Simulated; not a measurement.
Theory: DFT PBE, scalar-relativistic, plane waves, PAW. All cells share a 420 eV cutoff and Γ-centred k meshes spaced about 0.3 Å⁻¹ or finer (0.25 for metals, 2π included). No spin polarisation in the final relaxations.

Temperature and zero-point effects are left out. All come from trial cells, and lower structures may exist.

Question: Order these relaxed structures of Ge2Cl by energy, lowest first, with the energy over the lowest of them.
A.

```cif
data_structure
_symmetry_space_group_name_H-M 'P-3m1'
_symmetry_Int_Tables_number 164
_cell_length_a 4.1267
_cell_length_b 4.1267
_cell_length_c 11.7926
_cell_angle_alpha 90.000
_cell_angle_beta 90.000
_cell_angle_gamma 120.000
_cell_volume 173.92
loop_
_atom_site_label
_atom_site_type_symbol
_atom_site_symmetry_multiplicity
_atom_site_Wyckoff_symbol
_atom_site_fract_x
_atom_site_fract_y
_atom_site_fract_z
_atom_site_occupancy
Ge1 Ge 2 d 0.33333 0.66667 0.17157 1
Ge2 Ge 2 c 0.00000 0.00000 0.10562 1
Cl1 Cl 2 d 0.33333 0.66667 0.35636 1
```

B.

```cif
data_structure
_symmetry_space_group_name_H-M 'Pmna'
_symmetry_Int_Tables_number 53
_cell_length_a 4.1524
_cell_length_b 13.5732
_cell_length_c 6.1349
_cell_angle_alpha 90.000
_cell_angle_beta 90.000
_cell_angle_gamma 90.000
_cell_volume 345.77
loop_
_atom_site_label
_atom_site_type_symbol
_atom_site_symmetry_multiplicity
_atom_site_Wyckoff_symbol
_atom_site_fract_x
_atom_site_fract_y
_atom_site_fract_z
_atom_site_occupancy
Ge1 Ge 4 h 0.50000 0.78893 0.36444 1
Ge2 Ge 4 h 0.50000 0.07176 0.36859 1
Cl1 Cl 4 h 0.50000 0.64410 0.51466 1
```

Answer: A (0 meV/atom), B (21 meV/atom). Forms: A P-3m1; B Pmna. Counting Cl atoms around Ge (those within 1.25 times the shortest such distance or 1.15 times the sum of covalent radii; a plus sign parts nearer from farther groups; the shortest distance is added where it is long for a bond; a slash parts the counts of unlike sites): A has Ge 1/3 from 3.8 Å; B has Ge 1/1+2 from 3.9 Å. A and B both hold Ge–Ge nets.

Weakly bound directions are ill-defined at this level, which has no dispersion term (P-3m1, Pmna), and this can change margins and order among such cells. With atoms moved at random, P-3m1 came back. Without a clear test, and held by symmetry: Pmna. Some structure types and database cells were kept out of the candidates from the start, so a known form may be missing.

Time and hardware: 4 of the runs behind this (PBE cell relaxation; inputs of 6 to 12 atoms) took 62 s to 20 min of wall time each, on one thread of Intel Xeon at 2.5 GHz (Skylake/Cascade Lake). Launch command: `dft run input.yaml --threads 1 --pin off --max-ram 2560MiB --backend cpu --events-out ev --progress --plain --runs-dir out`. The hosts were shared, so the times are rough. The program was a development build.
